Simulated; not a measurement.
Computed with DFT PBE, scalar-relativistic, plane waves, PAW. All cells share a 420 eV cutoff and Γ-centred k meshes spaced at most about 0.3 Å⁻¹ (about 0.25 or finer for metals, 2π included). No spin polarisation.

Each guess is relaxed in cell and atoms at zero pressure, on a coarse mesh first where it starts far from rest and then on a converged one. The steps can't lower the symmetry of the start, but it can rise. Energies are static (0 K, no zero-point motion).

Two unrelaxed guesses for Sc3Ta:

A.

```cif
data_structure
_symmetry_space_group_name_H-M 'P6/mmm'
_symmetry_Int_Tables_number 191
_cell_length_a 4.2256
_cell_length_b 4.2256
_cell_length_c 4.8453
_cell_angle_alpha 90.000
_cell_angle_beta 90.000
_cell_angle_gamma 120.000
_cell_volume 74.92
loop_
_atom_site_label
_atom_site_type_symbol
_atom_site_symmetry_multiplicity
_atom_site_Wyckoff_symbol
_atom_site_fract_x
_atom_site_fract_y
_atom_site_fract_z
_atom_site_occupancy
Sc1 Sc 1 a 0.00000 0.00000 0.00000 1
Sc2 Sc 2 d 0.33333 0.66667 0.50000 1
Ta1 Ta 1 b 0.00000 0.00000 0.50000 1
```

B.

```cif
data_structure
_symmetry_space_group_name_H-M 'P6_3/mmc'
_symmetry_Int_Tables_number 194
_cell_length_a 6.4898
_cell_length_b 6.4898
_cell_length_c 5.2727
_cell_angle_alpha 90.000
_cell_angle_beta 90.000
_cell_angle_gamma 120.000
_cell_volume 192.32
loop_
_atom_site_label
_atom_site_type_symbol
_atom_site_symmetry_multiplicity
_atom_site_Wyckoff_symbol
_atom_site_fract_x
_atom_site_fract_y
_atom_site_fract_z
_atom_site_occupancy
Sc1 Sc 6 h 0.32299 0.16149 0.75000 1
Ta1 Ta 2 d 0.66667 0.33333 0.25000 1
```

Question: Do they relax into the same structure? If not, which is lower?

Answer: No. B ends lower, by 0.67 eV/atom. A: P6/mmm at 18.7 Å³/atom → P6/mmm (Li3N type) at 28.6 Å³/atom; B: P6_3/mmc at 24.0 Å³/atom → P6_3/mmc (Ni3Sn (D0_19) type) at 22.1 Å³/atom. Counting all near atoms (those within 1.25 times the shortest distance at each site; a plus sign parts nearer from farther groups; a slash parts the counts of unlike sites), the end of A has Sc 2/6, Ta 2+6 and the end of B has Sc 12, Ta 12. End of A. Conventional cell: a = 5.069 Å, c = 5.144 Å. Around Sc on a site of symmetry 6/mmm lie 2 Ta at 2.57 Å; around Sc on a site of symmetry -6m2 lie 3 Ta at 2.93 Å and 3 Sc at 2.93 Å; Ta is surrounded by 2 Sc at 2.57 Å and 6 Sc at 2.93 Å. End of B. Conventional cell: a = 6.381 Å, c = 5.019 Å. Around Sc lie 4 Ta at 3.07–3.19 Å and 8 Sc at 3.08–3.30 Å; Ta is surrounded by 12 Sc at 3.07–3.19 Å.

Ends held by symmetry can be saddle points. Even the lowest of the cells shown lies +0.13 eV/atom against the elements. These runs have no spin–orbit coupling, which can matter for Ta. Some structure types and database cells were kept out of the candidates from the start, so a known form may be missing.
